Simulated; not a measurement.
**ThOs2 (MgCu2 type): zero-pressure volume and bulk modulus with r²SCAN + rVV10**

What volume and stiffness does r²SCAN + rVV10 give for ThOs2 (MgCu2 type)?

Method: DFT r²SCAN + rVV10, scalar-relativistic, plane waves, PAW.

8 further runs of the same task are left out: 1 that didn't finish, 7 set aside as unsound or not needed.

### Step 1. Starting point

Symmetry: Fd-3m, No. 227, cubic system. The conventional cell has a = 7.715 Å, b = 7.715 Å, c = 7.715 Å, α = 90.00°, β = 90.00°, γ = 90.00°. Th (site symmetry -43m) is surrounded by 12 Os at 3.20 Å and 4 Th at 3.34 Å. Os (site symmetry -3m) is surrounded by 6 Os at 2.73 Å.

Coordinates:

```cif
data_structure
_symmetry_space_group_name_H-M 'Fd-3m:1'
_symmetry_Int_Tables_number 227
_cell_length_a 7.7150
_cell_length_b 7.7150
_cell_length_c 7.7150
_cell_angle_alpha 90.000
_cell_angle_beta 90.000
_cell_angle_gamma 90.000
_cell_volume 459.21
loop_
_atom_site_label
_atom_site_type_symbol
_atom_site_symmetry_multiplicity
_atom_site_Wyckoff_symbol
_atom_site_fract_x
_atom_site_fract_y
_atom_site_fract_z
_atom_site_occupancy
Th1 Th 8 a 0.25000 0.25000 0.25000 1
Os1 Os 16 d 0.12500 0.62500 0.12500 1
```

At PBE, an earlier run found 0.65 GPa for this cell of 19.134 Å³/atom (6×6×6 mesh), a metal on this mesh.

### Step 2. At the given cell

input.yaml reads:

```yaml
crystal:
  lattice:
    - [0.0, 3.8575004176, 3.8575004176]
    - [3.8575004176, 0.0, 3.8575004176]
    - [3.8575004176, 3.8575004176, 0.0]
  atoms:
    - { symbol: Th, position: [0.75, 0.75, 0.75] }
    - { symbol: Th, position: [0.5, 0.5, 0.5] }
    - { symbol: Os, position: [0.125, 0.125, 0.125] }
    - { symbol: Os, position: [0.625, 0.125, 0.125] }
    - { symbol: Os, position: [0.125, 0.625, 0.125] }
    - { symbol: Os, position: [0.125, 0.125, 0.625] }
basis:
  ecutwfc: 500
  ecutrho_ratio: 4
kpoints:
  mp_grid: { grid: [6, 6, 6] }
hamiltonian:
  xc: r2scan
  dispersion: rvv10
scf:
  occupations: { method: gaussian, width: 0.05 }
output:
  forces: true
  stress: true
  eigenvalues: true
```

On the command line:

```console
dft run input.yaml --threads 8 --pin off --max-ram 12288MiB --backend cpu --events-out ev --progress --plain --runs-dir out
```

Output, shortened:

```text
Warning: RAYON_NUM_THREADS=8 ignored (pool sized by the plan → 8); use --threads N
[...]
Pseudopotentials: kind: paw
Pseudopotential: Th, paw, valence charge 12, recommended cutoff 500 eV (meta_gga), Th.paw
Pseudopotential: Os, paw, valence charge 16, recommended cutoff 500 eV (meta_gga), Os.paw
Functional definition: r2SCAN+rVV10
[...]
Crystal: 6 atoms, lattice volume = 114.802 Å³
Basis set: ecut = 500 eV, 2891 PW (Γ), exchange–correlation on 160×160×160 points (64 copies of the dense FFT grid, shifted against one another)
Bands: 53, of which v1, the nominal top of the filled ones, is band 44 counted from 1 (43 counted from 0)
Symmetry: 48 space group operations
Space group: Fd-3m (ITA 227), of the structure as read, at distance tolerance 4.9e-5 Å
k-points: 16 of 216
[...]
rVV10 density: all electrons in the spheres
[...]
SCF iter   1: F=—  HF=-72062.786500 eV  |F-HF|=—  |Δ(HF+E_count)|=         —  Δρ=1.69e-2  dr2=9.23e-1  dr2_τ=1.27e-1  ethr=1.77e-3  ⟨swp⟩=6.8  Hψ=3121  notcnv=0  defer=4
[...]
SCF iter   8: F=-72062.869364 eV  HF=-72062.869364 eV  |F-HF|=1.59e-9  |Δ(HF+E_count)|=   6.38e-8  Δρ=1.76e-6  dr2=2.93e-9  dr2_τ=4.55e-10  ethr=8.29e-11  ⟨swp⟩=2.0  Hψ=2852  notcnv=0
[...]
SCF converged after 8 iterations
Free energy (F): -72062.869364 eV
[...]
E sigma→0 (E₀):  -72062.866556 eV
Entropy (-TS):   -0.005617 eV (-0.936 meV/atom)
Fermi energy:    21.148063 eV
[...]
--- Forces (eV/Å), atoms counted from 1 ---
  atom   1  Th    -0.00000000     0.00000000     0.00000000
  atom   2  Th     0.00000000     0.00000000    -0.00000000
  atom   3  Os     0.00000000    -0.00000000    -0.00000000
  atom   4  Os     0.00000000    -0.00000000     0.00000000
  atom   5  Os     0.00000000    -0.00000000    -0.00000000
  atom   6  Os     0.00000000    -0.00000000     0.00000000
[...]
--- Stress (GPa, compression-positive) ---
       -4.036859      -0.000000       0.000000
       -0.000000      -4.036859       0.000000
        0.000000       0.000000      -4.036859
  P = ⅓ Tr σ = -4.0369 GPa (-40.369 kbar)
--- Band table (eV; the first three rows and the last of 16) ---
[...]
```

It took 2.7 s on 8 threads of Arm Neoverse V2, shared host; peak memory 0.95 GiB.

Read off: volume 19.134 Å³/atom, pressure -4.04 GPa, no gap.

### Step 3. Stepping to 18.619 Å³/atom

Edit input.yaml of step 2 so:

```diff
@@ -2,5 +2,5 @@
   lattice:
-    - [0.0, 3.8575004176, 3.8575004176]
-    - [3.8575004176, 0.0, 3.8575004176]
-    - [3.8575004176, 3.8575004176, 0.0]
+    - [0.0, 3.8225804011, 3.8225804011]
+    - [3.8225804011, 0.0, 3.8225804011]
+    - [3.8225804011, 3.8225804011, 0.0]
   atoms:
```

On the command line:

```console
dft run input.yaml --threads 8 --pin off --max-ram 12288MiB --backend cpu --events-out ev --progress --plain --runs-dir out
```

Output, shortened:

```text
Warning: RAYON_NUM_THREADS=8 ignored (pool sized by the plan → 8); use --threads N
[...]
[... 4 set-up lines as earlier in the session ...]
[...]
Crystal: 6 atoms, lattice volume = 111.712 Å³
Basis set: ecut = 500 eV, 2741 PW (Γ), exchange–correlation on 160×160×160 points (64 copies of the dense FFT grid, shifted against one another)
Bands: 53, of which v1, the nominal top of the filled ones, is band 44 counted from 1 (43 counted from 0)
[... 1 set-up line as earlier in the session ...]
Space group: Fd-3m (ITA 227), of the structure as read, at distance tolerance 4.8e-5 Å
k-points: 16 of 216
[...]
rVV10 density: all electrons in the spheres
[...]
SCF iter   7: F=-72062.889367 eV  HF=-72062.889367 eV  |F-HF|=2.76e-8  |Δ(HF+E_count)|=   3.25e-7  Δρ=6.02e-6  dr2=2.61e-8  dr2_τ=3.51e-9  ethr=1.14e-10  ⟨swp⟩=12.2  Hψ=3920  notcnv=0
[...]
SCF converged after 7 iterations
Free energy (F): -72062.889367 eV
[...]
E sigma→0 (E₀):  -72062.886639 eV
Entropy (-TS):   -0.005457 eV (-0.910 meV/atom)
Fermi energy:    21.809690 eV
[...]
--- Forces (eV/Å), atoms counted from 1 ---
  atom   1  Th     0.00000000    -0.00000000    -0.00000000
  atom   2  Th     0.00000000     0.00000000    -0.00000000
  atom   3  Os     0.00000000    -0.00000000     0.00000000
  atom   4  Os     0.00000000    -0.00000000    -0.00000000
  atom   5  Os     0.00000000     0.00000000    -0.00000000
  atom   6  Os     0.00000000    -0.00000000    -0.00000000
[...]
--- Stress (GPa, compression-positive) ---
        2.109504      -0.000000       0.000000
        0.000000       2.109504      -0.000000
       -0.000000      -0.000000       2.109504
  P = ⅓ Tr σ = 2.1095 GPa (21.095 kbar)
--- Band table (eV; the first three rows and the last of 16) ---
[...]
```

Run time: 2.4 s. Hardware: 8 threads of Arm Neoverse V2, shared host; peak memory 0.94 GiB.

Result: volume 18.619 Å³/atom, pressure 2.11 GPa, a metal on this mesh.

### Step 4. Stepping to 18.787 Å³/atom

Edit input.yaml of step 3 so:

```diff
@@ -2,5 +2,5 @@
   lattice:
-    - [0.0, 3.8225804011, 3.8225804011]
-    - [3.8225804011, 0.0, 3.8225804011]
-    - [3.8225804011, 3.8225804011, 0.0]
+    - [0.0, 3.8340535235, 3.8340535235]
+    - [3.8340535235, 0.0, 3.8340535235]
+    - [3.8340535235, 3.8340535235, 0.0]
   atoms:
```

On the command line:

```console
dft run input.yaml --threads 8 --pin off --max-ram 12288MiB --backend cpu --events-out ev --progress --plain --runs-dir out
```

Output, shortened:

```text
Warning: RAYON_NUM_THREADS=8 ignored (pool sized by the plan → 8); use --threads N
[...]
[... 4 set-up lines as earlier in the session ...]
[...]
Crystal: 6 atoms, lattice volume = 112.721 Å³
Basis set: ecut = 500 eV, 2837 PW (Γ), exchange–correlation on 160×160×160 points (64 copies of the dense FFT grid, shifted against one another)
Bands: 53, of which v1, the nominal top of the filled ones, is band 44 counted from 1 (43 counted from 0)
[... 2 set-up lines as earlier in the session ...]
k-points: 16 of 216
[...]
rVV10 density: all electrons in the spheres
[...]
SCF iter   7: F=-72062.896032 eV  HF=-72062.896032 eV  |F-HF|=2.80e-8  |Δ(HF+E_count)|=   3.00e-7  Δρ=5.96e-6  dr2=2.57e-8  dr2_τ=3.21e-9  ethr=1.14e-10  ⟨swp⟩=10.4  Hψ=4033  notcnv=0
[...]
SCF converged after 7 iterations
Free energy (F): -72062.896032 eV
[...]
E sigma→0 (E₀):  -72062.893285 eV
Entropy (-TS):   -0.005495 eV (-0.916 meV/atom)
Fermi energy:    21.589785 eV
[...]
--- Forces (eV/Å), atoms counted from 1 ---
  atom   1  Th    -0.00000000     0.00000000     0.00000000
  atom   2  Th    -0.00000000     0.00000000     0.00000000
  atom   3  Os     0.00000000    -0.00000000    -0.00000000
  atom   4  Os     0.00000000    -0.00000000     0.00000000
  atom   5  Os     0.00000000    -0.00000000     0.00000000
  atom   6  Os     0.00000000    -0.00000000     0.00000000
[...]
--- Stress (GPa, compression-positive) ---
        0.004593      -0.000000       0.000000
       -0.000000       0.004593       0.000000
       -0.000000       0.000000       0.004593
  P = ⅓ Tr σ = 0.0046 GPa (0.046 kbar)
--- Band table (eV; the first three rows and the last of 16) ---
[...]
```

Run time: 2.4 s. Hardware: 8 threads of Arm Neoverse V2, shared host; peak memory 0.93 GiB.

Result: volume 18.787 Å³/atom, pressure 0.00 GPa, no gap.

### Step 5. Volume × 0.98 of the new zero

Edit input.yaml of step 4 so:

```diff
@@ -2,5 +2,5 @@
   lattice:
-    - [0.0, 3.8340535235, 3.8340535235]
-    - [3.8340535235, 0.0, 3.8340535235]
-    - [3.8340535235, 3.8340535235, 0.0]
+    - [0.0, 3.8083208453, 3.8083208453]
+    - [3.8083208453, 0.0, 3.8083208453]
+    - [3.8083208453, 3.8083208453, 0.0]
   atoms:
```

On the command line:

```console
dft run input.yaml --threads 8 --pin off --max-ram 12288MiB --backend cpu --events-out ev --progress --plain --runs-dir out
```

Output, shortened:

```text
Warning: RAYON_NUM_THREADS=8 ignored (pool sized by the plan → 8); use --threads N
[...]
[... 4 set-up lines as earlier in the session ...]
[...]
Crystal: 6 atoms, lattice volume = 110.466 Å³
Basis set: ecut = 500 eV, 2741 PW (Γ), exchange–correlation on 160×160×160 points (64 copies of the dense FFT grid, shifted against one another)
Bands: 53, of which v1, the nominal top of the filled ones, is band 44 counted from 1 (43 counted from 0)
[... 2 set-up lines as earlier in the session ...]
k-points: 16 of 216
[...]
rVV10 density: all electrons in the spheres
[...]
SCF iter   7: F=-72062.862436 eV  HF=-72062.862436 eV  |F-HF|=2.57e-8  |Δ(HF+E_count)|=   3.01e-7  Δρ=5.98e-6  dr2=2.55e-8  dr2_τ=3.37e-9  ethr=1.14e-10  ⟨swp⟩=10.1  Hψ=3998  notcnv=0
[...]
SCF converged after 7 iterations
Free energy (F): -72062.862436 eV
[...]
E sigma→0 (E₀):  -72062.859720 eV
Entropy (-TS):   -0.005431 eV (-0.905 meV/atom)
Fermi energy:    22.086582 eV
[...]
--- Forces (eV/Å), atoms counted from 1 ---
  atom   1  Th     0.00000000    -0.00000000     0.00000000
  atom   2  Th     0.00000000     0.00000000     0.00000000
  atom   3  Os     0.00000000    -0.00000000    -0.00000000
  atom   4  Os     0.00000000    -0.00000000     0.00000000
  atom   5  Os     0.00000000    -0.00000000    -0.00000000
  atom   6  Os     0.00000000     0.00000000     0.00000000
[...]
--- Stress (GPa, compression-positive) ---
        4.848382      -0.000000       0.000000
        0.000000       4.848382       0.000000
       -0.000000       0.000000       4.848382
  P = ⅓ Tr σ = 4.8484 GPa (48.484 kbar)
--- Band table (eV; the first three rows and the last of 16) ---
[...]
```

Wall time 2.4 s (8 threads of Arm Neoverse V2, shared host); peak memory 0.92 GiB.

This gives: volume 18.411 Å³/atom, pressure 4.85 GPa, metallic.

### Step 6. Volume × 1.02 of the new zero

Edit input.yaml of step 5 so:

```diff
@@ -2,5 +2,5 @@
   lattice:
-    - [0.0, 3.8083208453, 3.8083208453]
-    - [3.8083208453, 0.0, 3.8083208453]
-    - [3.8083208453, 3.8083208453, 0.0]
+    - [0.0, 3.8594453464, 3.8594453464]
+    - [3.8594453464, 0.0, 3.8594453464]
+    - [3.8594453464, 3.8594453464, 0.0]
   atoms:
```

On the command line:

```console
dft run input.yaml --threads 8 --pin off --max-ram 12288MiB --backend cpu --events-out ev --progress --plain --runs-dir out
```

Output, shortened:

```text
Warning: RAYON_NUM_THREADS=8 ignored (pool sized by the plan → 8); use --threads N
[...]
[... 4 set-up lines as earlier in the session ...]
[...]
Crystal: 6 atoms, lattice volume = 114.975 Å³
Basis set: ecut = 500 eV, 2891 PW (Γ), exchange–correlation on 160×160×160 points (64 copies of the dense FFT grid, shifted against one another)
Bands: 53, of which v1, the nominal top of the filled ones, is band 44 counted from 1 (43 counted from 0)
[... 2 set-up lines as earlier in the session ...]
k-points: 16 of 216
[...]
rVV10 density: all electrons in the spheres
[...]
SCF iter   8: F=-72062.864871 eV  HF=-72062.864871 eV  |F-HF|=1.59e-9  |Δ(HF+E_count)|=   6.35e-8  Δρ=1.75e-6  dr2=2.90e-9  dr2_τ=4.74e-10  ethr=8.53e-11  ⟨swp⟩=2.0  Hψ=2853  notcnv=0
[...]
SCF converged after 8 iterations
Free energy (F): -72062.864871 eV
[...]
E sigma→0 (E₀):  -72062.862056 eV
Entropy (-TS):   -0.005629 eV (-0.938 meV/atom)
Fermi energy:    21.111873 eV
[...]
--- Forces (eV/Å), atoms counted from 1 ---
  atom   1  Th     0.00000000     0.00000000    -0.00000000
  atom   2  Th     0.00000000     0.00000000     0.00000000
  atom   3  Os     0.00000000    -0.00000000    -0.00000000
  atom   4  Os     0.00000000     0.00000000    -0.00000000
  atom   5  Os     0.00000000    -0.00000000    -0.00000000
  atom   6  Os     0.00000000    -0.00000000     0.00000000
[...]
--- Stress (GPa, compression-positive) ---
       -4.356709       0.000000       0.000000
        0.000000      -4.356709       0.000000
        0.000000       0.000000      -4.356709
  P = ⅓ Tr σ = -4.3567 GPa (-43.567 kbar)
--- Band table (eV; the first three rows and the last of 16) ---
[...]
```

Wall time 2.8 s (8 threads of Arm Neoverse V2, shared host); peak memory 0.95 GiB.

In short: volume 19.163 Å³/atom, pressure -4.36 GPa, a metal on this mesh.

### Step 7. Volume × 1.04 of the new zero

Edit input.yaml of step 6 so:

```diff
@@ -2,5 +2,5 @@
   lattice:
-    - [0.0, 3.8594453464, 3.8594453464]
-    - [3.8594453464, 0.0, 3.8594453464]
-    - [3.8594453464, 3.8594453464, 0.0]
+    - [0.0, 3.8845073821, 3.8845073821]
+    - [3.8845073821, 0.0, 3.8845073821]
+    - [3.8845073821, 3.8845073821, 0.0]
   atoms:
```

On the command line:

```console
dft run input.yaml --threads 8 --pin off --max-ram 12288MiB --backend cpu --events-out ev --progress --plain --runs-dir out
```

Output, shortened:

```text
Warning: RAYON_NUM_THREADS=8 ignored (pool sized by the plan → 8); use --threads N
[...]
[... 4 set-up lines as earlier in the session ...]
[...]
Crystal: 6 atoms, lattice volume = 117.230 Å³
Basis set: ecut = 500 eV, 2975 PW (Γ), exchange–correlation on 180×180×180 points (64 copies of the dense FFT grid, shifted against one another)
Bands: 53, of which v1, the nominal top of the filled ones, is band 44 counted from 1 (43 counted from 0)
[... 2 set-up lines as earlier in the session ...]
k-points: 16 of 216
[...]
rVV10 density: all electrons in the spheres
[...]
SCF iter   8: F=-72062.775417 eV  HF=-72062.775417 eV  |F-HF|=9.31e-10  |Δ(HF+E_count)|=   6.79e-8  Δρ=1.88e-6  dr2=4.18e-9  dr2_τ=5.81e-10  ethr=8.49e-11  ⟨swp⟩=2.0  Hψ=2870  notcnv=0
[...]
SCF converged after 8 iterations
Free energy (F): -72062.775417 eV
[...]
E sigma→0 (E₀):  -72062.772506 eV
Entropy (-TS):   -0.005821 eV (-0.970 meV/atom)
Fermi energy:    20.651451 eV
[...]
--- Forces (eV/Å), atoms counted from 1 ---
  atom   1  Th    -0.00000000     0.00000000     0.00000000
  atom   2  Th     0.00000000    -0.00000000    -0.00000000
  atom   3  Os     0.00000000    -0.00000000     0.00000000
  atom   4  Os     0.00000000    -0.00000000     0.00000000
  atom   5  Os     0.00000000    -0.00000000    -0.00000000
  atom   6  Os     0.00000000    -0.00000000    -0.00000000
[...]
--- Stress (GPa, compression-positive) ---
       -8.282257       0.000000      -0.000000
       -0.000000      -8.282257       0.000000
        0.000000      -0.000000      -8.282257
  P = ⅓ Tr σ = -8.2823 GPa (-82.823 kbar)
--- Band table (eV; the first three rows and the last of 16) ---
[...]
```

Run time: 2.8 s. Hardware: 8 threads of Arm Neoverse V2, shared host; peak memory 1.1 GiB.

Read off: volume 19.538 Å³/atom, pressure -8.28 GPa, a metal on this mesh.

### Step 8. Volume × 1.06 of the new zero

Edit input.yaml of step 7 so:

```diff
@@ -2,5 +2,5 @@
   lattice:
-    - [0.0, 3.8845073821, 3.8845073821]
-    - [3.8845073821, 0.0, 3.8845073821]
-    - [3.8845073821, 3.8845073821, 0.0]
+    - [0.0, 3.9092501344, 3.9092501344]
+    - [3.9092501344, 0.0, 3.9092501344]
+    - [3.9092501344, 3.9092501344, 0.0]
   atoms:
```

On the command line:

```console
dft run input.yaml --threads 8 --pin off --max-ram 12288MiB --backend cpu --events-out ev --progress --plain --runs-dir out
```

Output, shortened:

```text
Warning: RAYON_NUM_THREADS=8 ignored (pool sized by the plan → 8); use --threads N
[...]
[... 4 set-up lines as earlier in the session ...]
[...]
Crystal: 6 atoms, lattice volume = 119.484 Å³
Basis set: ecut = 500 eV, 3071 PW (Γ), exchange–correlation on 180×180×180 points (64 copies of the dense FFT grid, shifted against one another)
Bands: 53, of which v1, the nominal top of the filled ones, is band 44 counted from 1 (43 counted from 0)
[... 2 set-up lines as earlier in the session ...]
k-points: 16 of 216
[...]
rVV10 density: all electrons in the spheres
[...]
SCF iter   8: F=-72062.633658 eV  HF=-72062.633658 eV  |F-HF|=1.48e-9  |Δ(HF+E_count)|=   7.29e-8  Δρ=1.86e-6  dr2=3.55e-9  dr2_τ=6.00e-10  ethr=9.58e-11  ⟨swp⟩=2.0  Hψ=2866  notcnv=0
[...]
SCF converged after 8 iterations
Free energy (F): -72062.633658 eV
[...]
E sigma→0 (E₀):  -72062.630633 eV
Entropy (-TS):   -0.006051 eV (-1.009 meV/atom)
Fermi energy:    20.207369 eV
[...]
--- Forces (eV/Å), atoms counted from 1 ---
  atom   1  Th     0.00000000     0.00000000     0.00000000
  atom   2  Th     0.00000000     0.00000000     0.00000000
  atom   3  Os     0.00000000     0.00000000     0.00000000
  atom   4  Os     0.00000000    -0.00000000     0.00000000
  atom   5  Os     0.00000000    -0.00000000     0.00000000
  atom   6  Os     0.00000000    -0.00000000     0.00000000
[...]
--- Stress (GPa, compression-positive) ---
      -11.813689      -0.000000      -0.000000
       -0.000000     -11.813689       0.000000
       -0.000000       0.000000     -11.813689
  P = ⅓ Tr σ = -11.8137 GPa (-118.137 kbar)
--- Band table (eV; the first three rows and the last of 16) ---
[...]
```

Run time: 2.9 s. Hardware: 8 threads of Arm Neoverse V2, shared host; peak memory 1.1 GiB.

In short: volume 19.914 Å³/atom, pressure -11.81 GPa, a metal on this mesh.

### Step 9. Energy and pressure against volume

Energies have the smearing extrapolated to zero and count from the lowest point.

| volume (Å³/atom) | energy (meV/atom) | pressure (GPa) |
| --- | --- | --- |
| 18.411 | 5.59 | 4.85 |
| 18.787 | 0.00 | 0.00 |
| 19.163 | 5.20 | -4.36 |
| 19.538 | 20.13 | -8.28 |
| 19.914 | 43.78 | -11.81 |

volume (Å³/atom), energy (meV/atom) and a bar:
```
    18.41        5.6 ####
    18.79        0.0 
    19.16        5.2 ####
    19.54       20.1 ##############
    19.91       43.8 ##############################
```

### Step 10. Results

| quantity | value |
| --- | --- |
| V0 | 18.787 Å³/atom |
| B0 | 230 GPa |
| gap on the mesh | none (metal) |
| time in all | 18 s |

What this shows: r²SCAN + rVV10 puts the minimum at 18.79 Å³/atom, -1.8 % from the cell given, which stood at 0.6 GPa under PBE, with a bulk modulus of 230 GPa. Spin–orbit coupling is left out, though the cell holds Th; in elements this heavy it can shift levels and gaps by tenths of an eV.
